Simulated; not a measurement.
The calculation used an electronic-structure code, DFT PBE, scalar-relativistic, plane waves, PAW. All cells share a 420 eV cutoff and Γ-centred k meshes spaced at most about 0.3 Å⁻¹ (about 0.25 or finer for metals, 2π included). No spin polarisation.

These are static total energies at zero pressure.

Question: Order these relaxed structures of Nb₂B₄Pt by energy, lowest first, with the energy over the lowest of them.
1. Space group I4/mmm (No. 139), tetragonal, a = 4.821 Å, c = 6.667 Å. Nb has 8 B at 2.43 Å and 4 Pt at 2.93 Å; B has 2 B at 1.75 Å, 1 Pt at 2.17 Å and 4 Nb at 2.43 Å; Pt has 4 B at 2.17 Å and 8 Nb at 2.93 Å.
2. Space group P-3m1 (No. 164), trigonal, a = 3.123 Å, c = 9.063 Å. Nb is surrounded by 9 B at 2.41–2.45 Å and 1 Pt at 2.90 Å; around B on its first site lie 3 Pt at 2.23 Å and 3 Nb at 2.41 Å; around B on its second site lie 3 B at 1.80 Å and 6 Nb at 2.41–2.45 Å; around Pt lie 6 B at 2.23 Å and 2 Nb at 2.90 Å.
3. Space group R-3m (No. 166), trigonal, a = 3.015 Å, c = 29.901 Å. Around Nb lie 3 B at 2.28 Å, 3 B at 2.47 Å, 3 Pt at 2.88 Å and 6 Nb at 3.02 Å; B on its first site is surrounded by 3 B at 1.76 Å and 3 Nb at 2.28 Å; B on its second site has 4 B at 1.76–1.87 Å and 3 Nb at 2.47 Å; Pt is surrounded by 6 Nb at 2.88 Å and 6 Pt at 3.02 Å.

Answer: 2 (0 meV/atom), 1 (34 meV/atom), 3 (170 meV/atom). Counting B atoms around Nb and Pt (those within 1.25 times the shortest such distance or 1.15 times the sum of covalent radii; a plus sign parts nearer from farther groups; the shortest distance is added where it is long for a bond): cell 2 has Nb 9, Pt 6; cell 1 has Nb 8, Pt 4; cell 3 has Nb 6, Pt 2+6 from 3.8 Å. Cell 2 holds B–B nets (shortest 1.80 Å); cell 1 holds B–B units of three or more atoms (shortest 1.75 Å); cell 3 holds B–B nets (shortest 1.76 Å). All come from invented guesses.

Spin–orbit coupling, which can matter for Pt, is left out. Cells relaxed within their symmetry can be saddle points. Some candidate types were left out of the draw beforehand, so a known form may be missing.
